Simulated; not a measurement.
YSc3O6 on the sites of A-La2O3 (relaxed group Pm) at its r2SCAN geometry, run in a PAW code at 4 levels of theory. No magnetic order and no zero-point or thermal motion; the cell was built from a prototype and may be hypothetical.

The PBE+SOC input:
```yaml
crystal:
  lattice:
    - [5.6531258408, 0.0, 0.0508356932]
    - [0.0, 3.4911601707, 0.0]
    - [0.061409516, 0.0, 5.9108820654]
  atoms:
    - { symbol: Sc, position: [0.7488933552, 0.0, 0.3242545433] }
    - { symbol: Sc, position: [0.2528922127, 0.5, 0.1792123966] }
    - { symbol: O, position: [0.3482767193, 0.0, 0.3283557499] }
    - { symbol: O, position: [0.63866632, 0.5, 0.1833782528] }
    - { symbol: O, position: [-0.0104103515, 0.0, 0.0120050652] }
    - { symbol: "Y", position: [0.7698756984, 0.5, 0.8314539393] }
    - { symbol: Sc, position: [0.2666063116, 0.0, 0.6631131635] }
    - { symbol: O, position: [0.3362535378, 0.5, 0.8360678659] }
    - { symbol: O, position: [0.6388775015, 0.0, 0.6523216766] }
    - { symbol: O, position: [0.0100686952, 0.5, 0.4898373271] }
kpoints:
  mp_grid: { grid: [4, 8, 4] }
  band_path:
    path:
      - [0.0, 0.0, 0.0]
      - [0.0, -0.5, 0.0]
      - [0.0, -0.5, -0.5]
      - [0.0, 0.0, -0.5]
      - [-0.5, 0.0, -0.5]
      - [-0.5, -0.5, -0.5]
      - [-0.5, -0.5, 0.0]
      - [-0.5, 0.0, 0.0]
      - [0.0, 0.359375, 0.0]
    npoints: 1
hamiltonian:
  xc: pbe
scf:
  occupations: { method: fixed }
  n_extra_bands: 12
magnetization:
  noncollinear: true
  spin_orbit: true
output:
  forces: true
  stress: true
  eigenvalues: true
```

Main results, then, where recorded, the levels near the gap in eV from the Fermi energy (columns number the bands from 0), one row a point of the path (Γ, Z, D, B, A, E, C₂, Y₂, Γ–Z (0.72)):
```
Crystal: 10 atoms, lattice volume = 116.646 Å³
Symmetry: 2 space group operations + 2 with time reversal
Magnetic group: BNS 6.19 (UNI 26)
```
```
Basis set: ecut = 420 eV, 2263 PW (Γ)
Bands: 92, of which v1, the nominal top of the filled ones, is band 80 counted from 1 (79 counted from 0)
k-points: 50 of 128 (time reversal used)
Free energy (F): -13680.992574 eV
Fermi energy:    9.948968 eV
--- Forces (eV/Å), atoms counted from 1 ---
  atom   1  Sc      0.06101      0.00000    -0.00914
  atom   2  Sc    -0.05045      0.00000    -0.00420
  atom   3  O       0.00805      0.00000    -0.00990
  atom   4  O     -0.01599      0.00000    -0.01538
  atom   5  O     -0.01090      0.00000    -0.02131
  atom   6  Y       0.04971      0.00000    -0.00170
  atom   7  Sc    -0.04805      0.00000      0.01198
  atom   8  O       0.01224      0.00000      0.00140
  atom   9  O       0.00247      0.00000      0.02890
  atom  10  O     -0.00805      0.00000      0.01936
--- Stress (GPa, compression-positive) ---
        3.079014       0.000000       0.010384
        0.000000       3.362369       0.000000
        0.010384       0.000000       3.311019
  P = ⅓ Tr σ = 3.2508 GPa (32.508 kbar)
```
```tsv
band_74	band_75	band_76	band_77	band_78	band_79	band_80	band_81	band_82	band_83	band_84	band_85
-0.649	-0.649	-0.622	-0.622	0.000	0.000	4.043	4.043	4.091	4.091	4.218	4.218
-1.014	-1.014	-0.870	-0.870	-0.667	-0.667	3.719	3.719	3.970	3.970	4.811	4.811
-1.041	-1.041	-0.759	-0.759	-0.533	-0.533	3.928	3.928	4.262	4.262	4.695	4.695
-0.872	-0.872	-0.682	-0.682	-0.481	-0.481	3.990	3.990	4.227	4.227	4.499	4.499
-0.554	-0.554	-0.452	-0.452	-0.362	-0.362	4.536	4.536	4.589	4.589	4.641	4.641
-1.052	-1.052	-0.530	-0.530	-0.387	-0.387	4.548	4.548	4.597	4.597	4.775	4.775
-0.936	-0.936	-0.698	-0.698	-0.558	-0.558	4.099	4.099	4.193	4.193	4.469	4.469
-0.744	-0.744	-0.705	-0.705	-0.570	-0.570	4.409	4.409	4.514	4.514	4.557	4.557
-0.987	-0.986	-0.752	-0.751	-0.631	-0.628	3.569	3.572	4.023	4.026	4.695	4.703
```

PBE+SOC gives an indirect gap of 3.57 eV, from Γ to Γ–Z (0.72 of the way from Γ); the least direct gap is 4.04 eV at Γ.

r2SCAN. Against the first input these blocks differ (the band path and keys that only write files left aside):
```yaml
hamiltonian:
  xc: r2scan
scf:
  occupations: { method: fixed }
  n_extra_bands: 6
```
(magnetization left out)

```
Basis set: ecut = 500 eV, 2981 PW (Γ)
Bands: 46, of which v1, the nominal top of the filled ones, is band 40 counted from 1 (39 counted from 0)
k-points: 50 of 128 (time reversal used)
Free energy (F): -13714.814471 eV
Fermi energy:    9.639055 eV
--- Forces (eV/Å), atoms counted from 1 ---
  atom   1  Sc      0.00040      0.00000    -0.00180
  atom   2  Sc    -0.00018      0.00000    -0.00026
  atom   3  O       0.00083      0.00000      0.00084
  atom   4  O     -0.00026      0.00000      0.00144
  atom   5  O     -0.00041      0.00000    -0.00004
  atom   6  Y       0.00114      0.00000      0.00034
  atom   7  Sc    -0.00059      0.00000      0.00061
  atom   8  O       0.00032      0.00000    -0.00106
  atom   9  O     -0.00038      0.00000    -0.00095
  atom  10  O     -0.00094      0.00000      0.00086
--- Stress (GPa, compression-positive) ---
        0.002236       0.000000      -0.001114
        0.000000       0.013575       0.000000
       -0.001116       0.000000       0.008478
  P = ⅓ Tr σ = 0.0081 GPa (0.081 kbar)
```
```tsv
band_37	band_38	band_39	band_40	band_41	band_42
-0.658	-0.654	0.000	4.566	4.610	4.737
-1.022	-0.878	-0.673	4.186	4.445	5.329
-1.074	-0.767	-0.543	4.434	4.773	5.199
-0.890	-0.691	-0.481	4.502	4.748	5.013
-0.566	-0.461	-0.362	5.036	5.097	5.153
-1.073	-0.530	-0.386	5.050	5.083	5.264
-0.946	-0.710	-0.562	4.579	4.663	4.974
-0.763	-0.747	-0.574	4.923	5.023	5.065
-0.992	-0.753	-0.633	4.037	4.520	5.208
```

With r2SCAN the valence top lies at Γ and the conduction bottom at Γ–Z (0.72 of the way from Γ), 4.04 eV higher; the smallest vertical gap, at Γ, is 4.57 eV. The mean stress is close to zero (0.01 GPa).

HSE06. Against the first input these blocks differ (the band path and keys that only write files left aside):
```yaml
kpoints:
  mp_grid: { grid: [4, 4, 4] }
hamiltonian:
  xc: hse06
scf:
  occupations: { method: fixed }
  n_extra_bands: 6
```
(magnetization left out)

```
Basis set: ecut = 420 eV, 2263 PW (Γ)
Bands: 46, of which v1, the nominal top of the filled ones, is band 40 counted from 1 (39 counted from 0)
k-points: 30 of 64 (time reversal used)
Exchange kernel: α = 0.2500, screened, ω = 0.2079 Å⁻¹, Wigner–Seitz truncation, v(0) = 1036.4176 eV·Å³, q-mesh 4×4×4
hybrid outer 1: dexx = +8.185e-2 eV, tail = 1.28e-4 eV
hybrid outer 2: dexx = +6.111e-6 eV, tail = 4.82e-8 eV, Δε = 4.36e-3 eV, ΔF = 1.03e-2 eV/Å
Free energy (F): -13682.935146 eV
Fermi energy:    8.968293 eV
--- Forces (eV/Å), atoms counted from 1 ---
  atom   1  Sc    -0.10004      0.00000    -0.00778
  atom   2  Sc      0.10701      0.00000      0.01918
  atom   3  O     -0.05048      0.00000      0.02307
  atom   4  O       0.06066      0.00000    -0.03706
  atom   5  O     -0.05862      0.00000    -0.01218
  atom   6  Y     -0.09400      0.00000      0.00082
  atom   7  Sc      0.12554      0.00000    -0.01360
  atom   8  O     -0.04199      0.00000    -0.00448
  atom   9  O       0.05471      0.00000      0.01766
  atom  10  O     -0.00274      0.00000      0.01441
--- Stress (GPa, compression-positive) ---
       -0.462943       0.000000       0.092596
        0.000000      -1.176730       0.000000
        0.092596       0.000000      -1.244887
  P = ⅓ Tr σ = -0.9615 GPa (-9.615 kbar)
```
```tsv
band_37	band_38	band_39	band_40	band_41	band_42
-0.691	-0.674	0.000	5.616	5.903	5.963
-1.082	-0.908	-0.699	5.392	5.687	6.542
-1.137	-0.799	-0.584	5.554	5.967	6.552
-0.932	-0.745	-0.528	5.657	5.887	6.372
-0.604	-0.487	-0.382	6.320	6.367	6.540
-1.153	-0.549	-0.398	6.329	6.398	6.587
-1.007	-0.753	-0.595	5.873	5.938	6.285
-0.814	-0.786	-0.601	6.224	6.273	6.427
-1.046	-0.777	-0.658	5.227	5.739	6.484
```

The HSE06 gap is indirect, 5.23 eV (Γ to Γ–Z (0.72 of the way from Γ)), below the direct gap of 5.62 eV at Γ. With the atoms held, the mean pressure is -1.0 GPa (compression positive). The stress of a hybrid is loosely converged here.

PBE0. Against the first input these blocks differ (the band path and keys that only write files left aside):
```yaml
kpoints:
  mp_grid: { grid: [4, 4, 4] }
hamiltonian:
  xc: pbe0
scf:
  occupations: { method: fixed }
  n_extra_bands: 6
```
(magnetization left out)

```
Basis set: ecut = 420 eV, 2263 PW (Γ)
Bands: 46, of which v1, the nominal top of the filled ones, is band 40 counted from 1 (39 counted from 0)
k-points: 30 of 64 (time reversal used)
hybrid outer 1: dexx = +1.036e-1 eV, tail = 2.14e-4 eV
hybrid outer 2: dexx = +2.589e-5 eV, tail = 1.00e-7 eV, Δε = 6.82e-3 eV, ΔF = 7.73e-3 eV/Å
hybrid outer 3: dexx = +5.181e-9 eV, tail = 2.82e-9 eV, Δε = 1.01e-4 eV, ΔF = 1.66e-4 eV/Å
Free energy (F): -13683.998426 eV
Fermi energy:    8.581873 eV
--- Forces (eV/Å), atoms counted from 1 ---
  atom   1  Sc    -0.09925      0.00000    -0.00553
  atom   2  Sc      0.10585      0.00000      0.01751
  atom   3  O     -0.05146      0.00000      0.02267
  atom   4  O       0.06042      0.00000    -0.03228
  atom   5  O     -0.05456      0.00000    -0.01069
  atom   6  Y     -0.09057      0.00000    -0.00010
  atom   7  Sc      0.12288      0.00000    -0.01336
  atom   8  O     -0.04383      0.00000    -0.00423
  atom   9  O       0.05296      0.00000      0.01271
  atom  10  O     -0.00248      0.00000      0.01332
--- Stress (GPa, compression-positive) ---
       -0.472202       0.000000       0.086096
        0.000000      -1.171431       0.000000
        0.086096       0.000000      -1.238686
  P = ⅓ Tr σ = -0.9608 GPa (-9.608 kbar)
```
```tsv
band_37	band_38	band_39	band_40	band_41	band_42
-0.697	-0.677	0.000	6.362	6.666	6.717
-1.095	-0.916	-0.706	6.147	6.447	7.306
-1.146	-0.805	-0.589	6.309	6.728	7.315
-0.939	-0.752	-0.535	6.410	6.641	7.141
-0.611	-0.495	-0.388	7.084	7.131	7.303
-1.164	-0.559	-0.407	7.093	7.164	7.352
-1.016	-0.764	-0.604	6.635	6.698	7.049
-0.820	-0.791	-0.611	6.983	7.039	7.194
-1.059	-0.785	-0.664	5.979	6.497	7.251
```

The PBE0 gap is indirect, 5.98 eV (Γ to Γ–Z (0.72 of the way from Γ)), below the direct gap of 6.36 eV at Γ. The mean pressure at these positions is -1.0 GPa, compression counted positive. (The program warns that its thresholds are loose for a hybrid's stress.)

The hybrids run on coarser meshes, which limits their stresses and small splittings of levels.

Totals of different functionals, or with and without spin-orbit coupling, can't be compared.

Only the levels marked +SOC include spin-orbit coupling.

Run times: 7 timed runs behind this (inputs of 10 atoms) took 14 s to 3 min of wall time each (median 95 s), on 4 threads of Arm Neoverse V2. For example: PBE band structure, 14 s; r2SCAN single point, 19 s; PBE relaxation, 95 s; r2SCAN relaxation, 2.6 min; HSE06 single point, 2.8 min; PBE0 single point, 3 min. Launch command: `dft run input.yaml --threads 4 --pin off --max-ram 6451MiB --backend cpu --events-out ev --progress --plain --runs-dir out`. The times give a sense of scale, and aren't a controlled comparison. The hosts were shared, and the program was a development build.
